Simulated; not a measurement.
**Cs$_{2}$NbBr$_{6}$: settings compared**

The command:

```bash
dft run input.yaml --threads 1 --pin off --max-ram 2560MiB --backend cpu --events-out ev --progress --plain --runs-dir out
```

Input:

```yaml
crystal:
  lattice:
    - [0.0, 5.426259, 5.426259]
    - [5.426259, 0.0, 5.426259]
    - [5.426259, 5.426259, 0.0]
  atoms:
    - { symbol: Nb, position: [0.0, 0.0, 0.0] }
    - { symbol: Br, position: [0.76322, 0.23678, 0.23678] }
    - { symbol: Br, position: [0.23678, 0.76322, 0.23678] }
    - { symbol: Br, position: [0.23678, 0.76322, 0.76322] }
    - { symbol: Br, position: [0.76322, 0.23678, 0.76322] }
    - { symbol: Br, position: [0.23678, 0.23678, 0.76322] }
    - { symbol: Br, position: [0.76322, 0.76322, 0.23678] }
    - { symbol: Cs, position: [0.25, 0.25, 0.25] }
    - { symbol: Cs, position: [0.75, 0.75, 0.75] }
  symmetry: { tolerance: 0.0003 }
kpoints:
  mp_grid: { grid: [3, 3, 3], shift: [0, 0, 0] }
magnetization:
  spin_polarized: false
scf:
  occupations: { method: fermi_dirac, width: 0.0116 }
hamiltonian:
  pseudopotentials: { kind: paw }
  xc: r2scan
total_charge: -1
basis:
  ecutwfc: 500
output:
  forces: true
  stress: true
  eigenvalues: true
```

Origin of the cell: a known structure type with other elements, at an estimated volume, so it need not be a known compound.

Output of this run (shortened):

```
SCF iter   1: F=—  HF=-32701.335855 eV  Δρ=1.14e-2  dr2=8.39e-1  dr2_τ=3.76e-2  defer=1
SCF iter   2: F=—  HF=-32701.228933 eV  Δρ=5.36e-3  dr2=1.35e-1  dr2_τ=6.87e-3  defer=8
SCF iter   3: F=—  HF=-32701.231482 eV  Δρ=2.97e-3  dr2=1.14e-1  dr2_τ=4.61e-4  defer=4
SCF iter   4: F=—  HF=-32701.226656 eV  Δρ=2.72e-3  dr2=7.86e-2  dr2_τ=1.08e-4  defer=4
SCF iter   5: F=—  HF=-32701.218372 eV  Δρ=1.95e-3  dr2=3.93e-2  dr2_τ=1.43e-4  defer=4
SCF iter   6: F=—  HF=-32701.212301 eV  Δρ=6.27e-4  dr2=1.99e-3  dr2_τ=2.54e-5  defer=4
SCF iter   7: F=—  HF=-32701.212416 eV  Δρ=1.34e-4  dr2=1.12e-4  dr2_τ=3.04e-6  defer=5
SCF iter   8: F=—  HF=-32701.212420 eV  Δρ=2.78e-5  dr2=2.90e-6  dr2_τ=3.44e-7  defer=1
SCF iter   9: F=—  HF=-32701.212653 eV  Δρ=4.65e-6  dr2=1.07e-7  dr2_τ=1.62e-8  defer=1
SCF iter  10: F=-32701.212653 eV  HF=-32701.212653 eV  Δρ=8.33e-7  dr2=3.64e-9  dr2_τ=6.48e-11
SCF 1 converged in 10 iterations: F = -32701.212653 eV  dr2 = 3.64e-9
SCF converged after 10 iterations
Free energy (F): -32701.212653 eV
Harris-Foulkes:  -32701.212653 eV  (|F-HF|=2.82e-9)
Internal energy: -32701.204019 eV  (E = F + TS)
E sigma→0 (E₀):  -32701.208336 eV
Entropy (-TS):   -0.008634 eV (-0.959 meV/atom)
Fermi energy:    5.862868 eV
--- Per-component energies (eV) ---
  E_band       = -470.811334
  E_kinetic    = 1496.482188
  E_local      = -3676.092312  (includes V_loc(G=0)·N_el)
  E_nonlocal   = 601.595469
  E_hartree    = 1234.717390
  E_xc         = -2010.316558
  E_vxc        = -1213.301796  (∫ρ·V_xc dr)
  E_paw        = -26898.575867  (= ΣΔE_a)
  E_vpaw       = -211.921065  (= ΣTr[D̂ρ^β])
  E_aug_tail   = 0.000005  (compensation charges beyond the density's cutoff)
  E_vtau       = 62.992466  (kinetic-family band-sum trace: ∫τ·v_τ [+ j·A + Jᵃ·Aᵃ] dr)
  E_ewald      = -3447.972499
  E_core_change = -1.041835  (= ΣΔE_core)
  E_smearing   = -0.008634  (= −TS)
  E_deformation_potential = -10.542719  (in the stress; not in F)
  Σ components = -32701.212653   (vs F -32701.212653, Δ=0.00e0)
--- Forces (eV/Å), atoms counted from 1 ---
[… 4 lines left out …]
  atom   5  Br    -0.000000    -0.617400     0.000000
  atom   6  Br     0.000000    -0.000000     0.617400
  atom   7  Br    -0.000000    -0.000000    -0.617400
  atom   8  Cs     0.000000    -0.000000     0.000000
  atom   9  Cs    -0.000000     0.000000    -0.000000
  max |Σ_I F_I| component: 4.44e-16 eV/Å
--- Stress (GPa, compression-positive) ---
        0.483879       0.000000      -0.000000
        0.000000       0.483879      -0.000000
       -0.000000       0.000000       0.483879
  P = ⅓ Tr σ = 0.4839 GPa (4.839 kbar)
```

The same input was run again with these changes:

1. `accuracy` default → low; `kpoints.mp_grid.grid` [3, 3, 3] → [4, 4, 4]
2. `scf.lower_state_search` default → standard
3. `hamiltonian.dispersion` default → d3bjatm; `kpoints.mp_grid.grid` [3, 3, 3] → [4, 4, 4]
4. `crystal.lattice` scaled; `scf.max_iter` default → 60

| run | end | SCF iterations | P (GPa) | max force component (eV/Å) | moment (μB) | ΔE(σ→0) (meV/atom) |
| --- | --- | --- | --- | --- | --- | --- |
| base | converged | 10 | – | 0.617 | – | 0 |
| 1 | converged | 9 | – | 0.627 | – | 0.99 |
| 2 | converged | 10 | – | 0.617 | – | 0.00 |
| 3 | converged | 9 | – | 0.632 | – | – |
| 4 | input refused | 0 | – | – | – | – |

Energies are compared only where functional, datasets, charge and starting cell are the same.

Caveats of the base run: charged cell with a uniform background, whose pressure depends on convention; no moments, though an odd count or open d shells may carry them; the k mesh is coarse if the cell is a metal.

Time of the base run: 14 s of wall time on 1 CPU thread(s) of a shared host, from the program's own first density.
